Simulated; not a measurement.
# The I–V curve of a Re/LiH/Ir junction, part 2 of 3

What current flows through Re/LiH/Ir, and is the curve linear and symmetric? The lower electrode is Re hcp(0001), the upper one Ir fcc(111); the barrier is LiH rock salt(111) (Li and Li faces). In the first transport cell, after relaxation, the nearest pair of electrode and barrier is Re–Li at 2.96 Å, at a slant, at the lower face and Ir–Li at 2.76 Å, at a slant, at the upper one. All share a net of side 2.77 Å, which strains the lower electrode by +0.0 %, the upper one by +1.2 % and the barrier by -2.3 %, against typed lattice constants near PBE's. The first steps treat the bulk electrodes alone.

PBE DFT, plane waves, PAW files (the session's first sound run).

So far. Step 4 (Relaxation): The largest force component on a free atom ends at 0.014 eV/Å. The work functions of the outer faces are 4.93 and 5.46 eV.

## 5. The voltage sweep

This step: PBE DFT, plane waves, PAW files; current against voltage, self-consistent between two reservoirs.

System of this step: Re/LiH/Ir. The cell holds 29 atoms: 11 Re, 4 Li, 3 H and 11 Ir. Its edges and angles: a = 2.770 Å, b = 2.770 Å, c = 70.237 Å, α = 90.0°, β = 90.0°, γ = 120.0°. Regions: left electrode, 11 atoms (11 Re); barrier, 7 atoms (4 Li and 3 H); right electrode, 11 atoms (11 Ir). Vacuum lies along c.

Under bias the potential drop changes the barrier, so density and potential are solved anew at each voltage between two reservoirs. The leads must hold the reservoirs as well as the screening charge.

The input, input.yaml:

```yaml
crystal:
  lattice:
    - [2.77, 0.0, 0.0]
    - [-1.385, 2.3988903685, 0.0]
    - [0.0, 0.0, 70.2374120734]
  atoms:
    - { symbol: Re, position: [0.33333333, 0.66666667, 0.0996619863] }
    - { symbol: Re, position: [0.0, 0.0, 0.1316039836] }
    - { symbol: Re, position: [0.33333333, 0.66666667, 0.163545981] }
    - { symbol: Re, position: [0.0, 0.0, 0.1954879783] }
    - { symbol: Re, position: [0.33333333, 0.66666667, 0.2274299756] }
    - { symbol: Re, position: [0.0, 0.0, 0.259371973] }
    - { symbol: Re, position: [0.33333333, 0.66666667, 0.2913139703] }
    - { symbol: Re, position: [0.0, 0.0, 0.3232559676] }
[... 17 atom lines left out ...]
    - { symbol: Ir, position: [0.33333333, 0.66666667, 0.8054158906] }
    - { symbol: Ir, position: [0.66666667, 0.33333333, 0.8370565983] }
    - { symbol: Ir, position: [0.0, 0.0, 0.868697306] }
    - { symbol: Ir, position: [0.33333333, 0.66666667, 0.9003380137] }
kpoints:
  mp_grid: { grid: [12, 12, 1] }
scf:
  occupations: { method: fermi_dirac, width: 0.1 }
  max_iter: 150
hamiltonian:
  xc: pbe
output:
  current_voltage:
    bias: [0.5, 1.5, -0.5, -1.5]
    kmesh: [24, 24]
    leads: [[4, 6], [23, 24]]
    electrode_ends: [10, 18]
  write_potential: true
  write_density: true
  volumetric_format: npy
  elf: true
```

Started as:

```sh
$ dft run input.yaml --threads 4 --pin off --max-ram 16384MiB --backend cpu --events-out ev --progress --plain --runs-dir out
```

The job ended after 33 min (4 threads of Arm Neoverse V1, shared host; peak memory 4.2 GiB; 1.8 h of CPU time).

Numbers from this step:

```
free energy              : -251703.6793 eV
Fermi energy             : 16.27 eV
conductance at zero bias : 1.16e13 S/m²
```

Checks by voltage:

```
bias (V)  current density (ampere/m²)  current on every other mesh point (ampere)  drop across the junction (V)  electrons moved  electrons in bound states  misfit, lower lead (eV)  misfit, upper lead (eV)  iterations
    -1.5                     -3.25e13                                    -1.75e-6                        -1.482        -0.008655                    2.05e-4                  0.05663                  0.03274          10
    -0.5                     -6.09e12                                    -4.08e-7                       -0.4963        -0.002272                    6.50e-5                  0.06039                  0.03339           8
       0                            0                                           0                             0                0                          0                  0.06296                  0.03304           7
     0.5                      3.94e12                                     2.60e-7                        0.4955         0.002061                    7.84e-5                  0.06465                  0.03168          10
     1.5                      7.19e12                                     3.84e-7                          1.49         0.005264                    2.65e-4                  0.06696                  0.02907          11
```

Cell area 6.645 Å^2. The current through one cell by bias:

```
bias (V)  current through one cell (μA)
   -1.50                          -2.16
   -0.50                         -0.404
    0.00                              0
    0.50                          0.262
    1.50                          0.478
```

Bias 0 V. Table of transmission and channels, zone mean by energy, zero at the mean Fermi level:

```
energy (eV)  transmission  channels, left  channels, right
     -0.259       0.00978            1.37             1.45
     -0.233        0.0100            1.41             1.45
     -0.207       0.00966            1.44             1.51
     -0.181       0.00880            1.42             1.51
     -0.155       0.00937            1.38             1.53
     -0.129       0.00858            1.30             1.58
     -0.103        0.0132            1.32             1.58
     -0.078       0.00963            1.30             1.57
     -0.052       0.00740            1.22             1.58
     -0.026       0.00826            1.25             1.62
      0.000        0.0100            1.31             1.63
      0.026        0.0122            1.30             1.61
      0.052        0.0125            1.32             1.59
      0.078       0.00724            1.29             1.65
      0.103       0.00630            1.27             1.65
      0.129       0.00691            1.28             1.67
      0.155        0.0103            1.28             1.70
      0.181       0.00856            1.31             1.72
      0.207        0.0121            1.35             1.74
      0.233       0.00690            1.32             1.71
      0.259        0.0196            1.30             1.76
```

Bias 1.5 V. Table of transmission and channels, zone mean by energy, zero at the mean Fermi level:

```
energy (eV)  transmission  channels, left  channels, right
     -1.008       0.00297            1.32             1.47
     -0.905       0.00434            1.32             1.53
     -0.879       0.00771            1.33             1.58
     -0.801       0.00372            1.35             1.58
     -0.698       0.00307            1.44             1.61
     -0.595       0.00220            1.44             1.69
     -0.491       0.00236            1.51             1.72
     -0.388       0.00141            1.52             1.69
     -0.310       0.00210            1.39             1.82
     -0.207       0.00167            1.46             2.07
     -0.103       0.00398            1.59             2.02
     -0.052       0.00548            1.69             2.10
     -0.026       0.00410            1.72             2.09
      0.000       0.00395            1.68             2.02
      0.052       0.00923            1.56             1.94
      0.103       0.00446            1.54             1.82
      0.207       0.00350            1.50             1.51
      0.310       0.00567            1.50             1.35
      0.388       0.00493            1.44             1.24
      0.491       0.00587            1.35             1.12
      0.595       0.00587            1.38            0.870
      0.620        0.0219            1.27            0.818
      0.698       0.00663            1.18            0.672
      0.801        0.0118            1.28            0.693
      0.879        0.0300            1.29            0.714
      0.905        0.0196            1.26            0.734
      1.008        0.0322            1.32             0.75
```

Bias -1.5 V. Transmission and channels, zone mean against energy, zero at the mean Fermi level:

```
energy (eV)  transmission  channels, left  channels, right
     -1.034       0.00272            1.37             1.77
     -0.957       0.00293            1.41             1.78
     -0.879       0.00335            1.32             1.84
     -0.827       0.00490            1.30             1.84
     -0.750       0.00590            1.30             1.83
     -0.672        0.0107            1.28             1.70
     -0.595       0.00264            1.32             1.65
     -0.543       0.00283            1.33             1.61
     -0.465       0.00805            1.32             1.61
     -0.414        0.0144            1.30             1.58
     -0.388       0.00522            1.32             1.58
     -0.310       0.00459            1.30             1.57
     -0.259        0.0121            1.36             1.53
     -0.181       0.00891            1.26             1.55
     -0.103        0.0143            1.29             1.51
     -0.078        0.0251            1.31             1.45
     -0.026        0.0159            1.25             1.44
      0.000        0.0142            1.25             1.46
      0.026        0.0138            1.24             1.45
      0.103        0.0161            1.22             1.53
      0.181        0.0185            1.18             1.58
      0.259        0.0388            1.15             1.57
      0.310        0.0236            1.22             1.50
      0.388        0.0251            1.19             1.48
      0.465        0.0326            1.15             1.45
      0.543        0.0360            1.14             1.51
      0.595        0.0473            1.17             1.53
      0.672        0.0444            1.11             1.57
      0.750        0.0366            1.04             1.61
      0.827        0.0347            1.05             1.65
      0.879        0.0370            1.19             1.71
      0.957        0.0288            1.16             1.76
      1.034        0.0207            1.14             1.69
```

Hartree potential energy less that at 0 V, planar mean against z:

```
z (Å)  0.5 V (eV)  1.5 V (eV)  -0.5 V (eV)  -1.5 V (eV)
  0.0     0.00109     0.00112     -0.00326      -0.0198
  2.5       0.121       0.361       -0.122       -0.378
  5.0       0.231       0.692       -0.233       -0.707
  7.5       0.248       0.739       -0.249       -0.752
 10.0       0.248       0.741       -0.249       -0.754
 12.5       0.248       0.740       -0.249       -0.753
 15.0       0.247       0.740       -0.248       -0.749
 17.5       0.246       0.735       -0.247       -0.744
 20.0       0.247       0.738       -0.247       -0.747
 22.5       0.247       0.738       -0.247       -0.744
 25.0       0.247       0.738       -0.248       -0.746
 27.5       0.247       0.738       -0.246       -0.733
 30.0       0.246       0.737       -0.245       -0.723
 32.5       0.139       0.450       -0.130       -0.307
 35.0     0.00764      0.0588     -0.00106       0.0501
 37.5      -0.127      -0.362        0.129        0.405
 40.0      -0.253      -0.771        0.250        0.729
 42.5      -0.249      -0.759        0.248        0.728
 45.0      -0.250      -0.757        0.248        0.732
 47.5      -0.250      -0.757        0.250        0.739
 50.0      -0.249      -0.754        0.250        0.739
 52.5      -0.248      -0.749        0.249        0.739
 55.0      -0.251      -0.757        0.250        0.743
 57.5      -0.251      -0.759        0.250        0.745
 60.0      -0.252      -0.759        0.251        0.746
 62.5      -0.251      -0.758        0.251        0.746
 65.0      -0.240      -0.719        0.237        0.704
 67.5      -0.130      -0.391        0.127        0.373
 70.0     -0.0103     -0.0330      0.00806       0.0143
```

ELF in the ca plane at fractional y = 0.667, with atoms of Re and Li and H and Ir within 0.2 Å of it. It is the smooth field of the valence electrons, not physical close to the nuclei.

Values in units of 1e-1, 5 rows by 16 columns, each cell a mean:
```
3.8 3.3 3.3 3.2 3.8 3.0 3.4 3.9 2.9 1.0 8.2 2.7 7.5 3.6 0.7 1.4
3.0 3.2 3.7 3.1 3.0 3.2 3.5 3.2 2.8 1.1 6.2 1.2 5.0 3.0 3.3 5.4
3.5 3.9 6.6 3.9 3.4 3.6 5.8 5.2 2.7 1.1 1.5 4.8 1.6 1.4 8.1 9.7
3.7 4.1 6.2 4.2 3.7 3.6 5.7 5.5 2.7 1.2 1.0 6.6 1.8 1.2 8.6 9.9
3.0 3.3 4.9 3.2 3.0 3.3 4.3 3.6 2.7 1.2 4.6 1.1 3.2 2.3 5.1 7.7
```
Columns run along c (16.0 Å, from fractional 0.32 to 0.55 of the cell), rows up along a (2.8 Å). Atoms in or near the plane, at fractional coordinates: Re at (0.36, 0.33), Re at (0.42, 0.33), Li at (0.49, 0.33), H at (0.54, 0.33).

Valence density in the ca plane at fractional y = 0.667, with atoms of Re and Li and H and Ir within 0.2 Å of it. It is the smooth field of the valence electrons, not physical close to the nuclei.

Values in e/Å³, 5 rows by 16 columns, each cell a mean:
```
0.1 0.2 0.1 0.2 0.1 0.1 0.1 0.1 0.6 1.5 0.4 0.4 0.4 1.5 0.7 1.3
0.1 0.1 0.1 0.1 0.1 0.1 0.1 0.1 0.4 0.9 0.5 1.3 0.5 1.0 0.5 0.8
0.1 0.1 2.0 0.1 0.1 0.5 0.3 0.1 0.2 0.4 1.2 6.4 1.1 0.4 0.2 0.3
0.1 0.1 3.5 0.1 0.1 0.6 0.4 0.1 0.2 0.3 1.5 7.6 1.4 0.3 0.2 0.3
0.1 0.1 0.2 0.1 0.1 0.2 0.1 0.1 0.3 0.7 0.6 2.5 0.6 0.7 0.4 0.6
```
Columns run along c (16.0 Å, from fractional 0.45 to 0.68 of the cell), rows up along a (2.8 Å). Atoms in or near the plane, at fractional coordinates: Li at (0.49, 0.33), H at (0.54, 0.33), Ir at (0.62, 0.33).

Electrostatic potential energy in the ca plane at fractional y = 0.667, with atoms of Re and Li and H and Ir within 0.2 Å of it. With pseudopotentials it is smooth inside the atoms' cores, unlike the true potential.

Ten even steps from '0' (-49 eV) to '9' (18 eV), each cell a mean:
```
98899975578998899999999999999999999999999999
98899975578998899999999999999999999999999999
76679987789976679999999999999999999999999999
31148998899741148999999999778999999999999999
10016999999610016999999998546999999846999999
10016999999610016999999998546899999846999999
31137998899731137999999998768999999989999999
75579987789875579999999999999999999999999999
```
Columns run along c (16.0 Å, from fractional 0.35 to 0.57 of the cell; values clipped at the 3rd and 97th percentile), rows up along a (2.8 Å). Atoms in or near the plane, at fractional coordinates: Re at (0.36, 0.33), Re at (0.42, 0.33), Li at (0.49, 0.33), H at (0.54, 0.33).

All 5 points reached self-consistency. On every other mesh point the currents change by up to 20 %. The leads' potential repeats within 67 meV, on the large side, so longer leads could move the currents.

[end of part 2 of 3]

[Logs are printed without paths, hosts, clocks, repeated set-up lines and the standing remarks that a program may print on its own settings, such as how far it seeks lower states.]

[Hosts, paths, dates, database ids (printed as entryN), source tags and the programs' standing remarks are cut or masked in the printed files.]
